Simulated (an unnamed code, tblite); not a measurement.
## A script for HC2F (GFN1-xTB)

These are simulated results from tblite 0.8.0, not measurements. The cell was built from a prototype and was relaxed with r2SCAN in plane waves (unnamed code). It may be hypothetical. It is a single sheet, repeated along a and b, with vacuum along c. All runs are without spin polarisation.

In-plane lattice: a = 2.556 Å, b = 2.556 Å, γ = 120.0°; thickness between the outer nuclei 2.94 Å. C has 1 H at 1.10 Å and 3 C at 1.55 Å; C has 1 F at 1.36 Å and 3 C at 1.55 Å; H has 1 C at 1.10 Å; F has 1 C at 1.36 Å.

tblite solves periodic systems at the zone centre alone, so the script builds a cluster of 4×4×1 conventional cells (64 atoms), which folds in a coarse mesh of k points.

The script, run.py:

```python
import json
from ase import Atoms
from ase.build import make_supercell
from ase.units import Bohr, GPa, Hartree
from tblite.interface import Calculator

atoms = Atoms(['C', 'C', 'H', 'F'],
              cell=[[2.55564021, 0.0, 0.0], [-1.2778201, 2.21324934, 0.0], [0.0, 0.0, 29.29293334]],
              scaled_positions=[[0.333333333, 0.666666667, 0.350372405], [0.666666667, 0.333333333, 0.334151205], [0.333333333, 0.666666667, 0.387865542], [0.666666667, 0.333333333, 0.287570247]],
              pbc=True)
cluster = make_supercell(atoms, [[4, 0, 0], [0, 4, 0], [0, 0, 1]])
calc = Calculator('GFN1-xTB', cluster.numbers, cluster.positions / Bohr, lattice=cluster.cell[:] / Bohr, periodic=cluster.pbc)
calc.set('temperature', 0.02 / Hartree)
calc.set('max-iter', 150)
res = calc.singlepoint()
levels = res.get('orbital-energies') * Hartree
nv = round(res.get('orbital-occupations').sum() / 2)
cells = len(cluster) // len(atoms)
out = {'energy_per_cell': res.get('energy') * Hartree / cells, 'homo': levels[nv - 1], 'lumo': levels[nv],
       'stress': (-res.get('virial') * Hartree / cluster.get_volume() / GPa).tolist(), 'charges': res.get('charges')[:len(atoms)].tolist(), 'electrons': 2 * nv / cells}
json.dump(out, open('results.json', 'w'))
for key, value in out.items():
    print(key, value)
```

Command: `python run.py`.

Output:

```
------------------------------------------------------------
  cycle        total energy    energy error   density error
------------------------------------------------------------
      1     -157.1231971864  -1.5791046E+02   6.6519243E-01
      2     -158.5808074420  -1.4576103E+00   3.9646274E-01
      3     -158.3873973637   1.9341008E-01   1.3066323E-01
      4     -158.6814241404  -2.9402678E-01   3.1701765E-02
      5     -158.7159017090  -3.4477569E-02   1.8437782E-03
      6     -158.7159197679  -1.8058896E-05   4.4294774E-04
      7     -158.7159232103  -3.4423255E-06   3.1101563E-04
      8     -158.7159249715  -1.7612533E-06   6.8115027E-05
      9     -158.7159250403  -6.8767918E-08   4.4289486E-08
------------------------------------------------------------

energy_per_cell -269.93001903033644
homo -12.494101433799488
lumo -6.063513545914409
stress [[-0.4138101008531714, -1.4240179853284446e-07, 2.489072321148477e-08], [-1.4240179856275653e-07, -0.41381000980502536, -3.402361470295966e-08], [2.4890723114807096e-08, -3.402361457193741e-08, -0.8648084436196319]]
charges [-0.07855565455710245, 0.2664752889986488, 0.008030662774660493, -0.19595029724080137]
electrons 16.0
```

The cycle table is in hartree for the whole cluster, and the lines after it are in eV (the energy for one cell). The printed stress is in GPa and positive in compression, and the pressure is its mean diagonal, here averaged over the vacuum too.

GFN1-xTB gives a gap of 6.43 eV. On the same cell, plane-wave PBE (unnamed code, 12×12×1 k points and the special points) gives a gap of 2.57 eV and r2SCAN a gap of 3.18 eV; on shared hosts these took about 9 and 17 core-seconds on the 4-atom cell. Semilocal gaps usually lie below measured ones. xTB was fitted to molecules, so gaps, charges and pressures of solids can be far off, and the gap also depends on the size of the cluster.

xTB was fitted mostly to molecules, and a small cluster samples few k points, so gaps, pressures and kinks along a curve can be far from a solid's.
